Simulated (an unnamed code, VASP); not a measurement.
# RbCl in VASP and in the unnamed code

The input INCAR:

```
SYSTEM = RbCl
PREC = Accurate
ENCUT = 520
EDIFF = 1E-6
ISMEAR = -1
SIGMA = 0.02
LREAL = .False.
LASPH = .True.
NELM = 100
ALGO = Normal
ISIF = 2
LWAVE = .False.
LCHARG = .False.
GGA = PE
NBANDS = 15
```

The input KPOINTS:

```
Automatic mesh
0
Gamma
  6 6 6
  0 0 0
```

POSCAR

```
RbCl
1.0
    0.0000000000      3.1173814879      3.3614034006
    3.1173814879      0.0000000000      3.3614034006
    3.1173814879      3.1173814879      0.0000000000
Rb Cl
1 1
Direct
    0.0000000000      0.0000000000      0.0000000000
    0.5000000000      0.5000000000      0.5000000000
```

Input for the unnamed code:

```yaml
crystal:
  lattice:
    - [0.0, 3.1173814879, 3.3614034006]
    - [3.1173814879, 0.0, 3.3614034006]
    - [3.1173814879, 3.1173814879, 0.0]
  atoms:
    - { symbol: Rb, position: [0.0, 0.0, 0.0] }
    - { symbol: Cl, position: [0.5, 0.5, 0.5] }
kpoints:
  mp_grid: { grid: [6, 6, 6] }
  band_path:
    path:
      - [0.0, 0.0, 0.0]
      - [0.5, 0.0, 0.5]
      - [0.625, 0.25, 0.625]
      - [0.375, 0.375, 0.75]
      - [0.5, 0.5, 0.5]
      - [0.5, 0.25, 0.75]
    npoints: 1
hamiltonian:
  xc: pbe
scf:
  occupations: { method: fermi_dirac, width: 0.02 }
  n_extra_bands: 4
output:
  forces: true
  stress: true
  eigenvalues: true
```

Change from the starting cell: epitaxial_xy strain -5.7%.

Alike in both runs: task single point; functional PBE; k mesh 6 × 6 × 6; occupations fermi-dirac, width 0.02 eV; no spin polarisation.

```csv
,VASP,unnamed code
version,VASP 6.6.1,unnamed code
potentials or method,"VASP PAW PBE potentials, release 64 (Rb_sv, Cl)","plane waves, PAW"
plane-wave cutoff (eV),520,420
valence electrons in the cell,16,16
```

```csv
,VASP,unnamed code,unnamed code less VASP
gap on the k mesh at the Fermi level (eV),5.20,5.21,+0.005
pressure (GPa),3.2,3.2,-0.03
largest component of the traceless stress (GPa),2.50,2.47,-0.031
```
